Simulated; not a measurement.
Computed with an electronic-structure code, DFT PBE, scalar-relativistic, plane waves, PAW. All cells share a 420 eV cutoff and Γ-centred k meshes spaced at most about 0.3 Å⁻¹ (about 0.25 or finer for metals, 2π included). No spin polarisation.

These are static total energies at zero pressure.

Task: Order these relaxed structures of TaGe3Pt2 by energy, lowest first, with the energy over the lowest of them.
A.

```xyz
12
Lattice="6.0937 0.0000 0.0000 0.0000 6.0937 0.0000 0.0000 0.0000 6.0937" Properties=species:S:1:pos:R:3 pbc="T T T"
Ta    3.0468    3.0468    3.0468
Ta    0.0000    0.0000    0.0000
Ge    0.0000    3.0468    0.0000
Ge    3.0468    0.0000    0.0000
Ge    0.0000    3.0468    3.0468
Ge    0.0000    0.0000    3.0468
Ge    3.0468    0.0000    3.0468
Ge    3.0468    3.0468    0.0000
Pt    4.5702    4.5702    1.5234
Pt    4.5702    1.5234    4.5702
Pt    1.5234    4.5702    4.5702
Pt    1.5234    1.5234    1.5234
```

B.

```xyz
6
Lattice="4.3647 0.0000 0.0000 0.0000 4.3647 0.0000 0.0000 0.0000 5.9711" Properties=species:S:1:pos:R:3 pbc="T T T"
Ta    2.1824    2.1824    0.0000
Ge    0.0000    0.0000    0.0000
Ge    2.1824    2.1824    2.9856
Ge    0.0000    0.0000    2.9856
Pt    2.1824    0.0000    4.5638
Pt    0.0000    2.1824    1.4073
```

C.

```xyz
6
Lattice="3.7193 0.0000 0.0000 0.0000 3.7193 0.0000 0.0000 0.0000 7.4130" Properties=species:S:1:pos:R:3 pbc="T T T"
Ta    0.0000    0.0000    0.0000
Ge    0.0000    1.8597    2.6081
Ge    1.8597    0.0000    4.8049
Ge    1.8597    1.8597    0.0000
Pt    0.0000    1.8597    5.1982
Pt    1.8597    0.0000    2.2148
```

Result: B (0 meV/atom), A (69 meV/atom), C (142 meV/atom). Forms: B P-4m2; A Pn-3m; C P-4m2. Counting Ge atoms around Pt and Ta (those within 1.25 times the shortest such distance or 1.15 times the sum of covalent radii; a plus sign parts nearer from farther groups): B has Ta 6, Pt 6; A has Ta 6, Pt 6; C has Ta 4+4, Pt 7. All come from invented guesses.

Spin–orbit coupling, which can matter for Pt and Ta, is left out. Cells relaxed within their symmetry can be saddle points. Some types were kept out of the candidates beforehand, so the set may lack a known form.
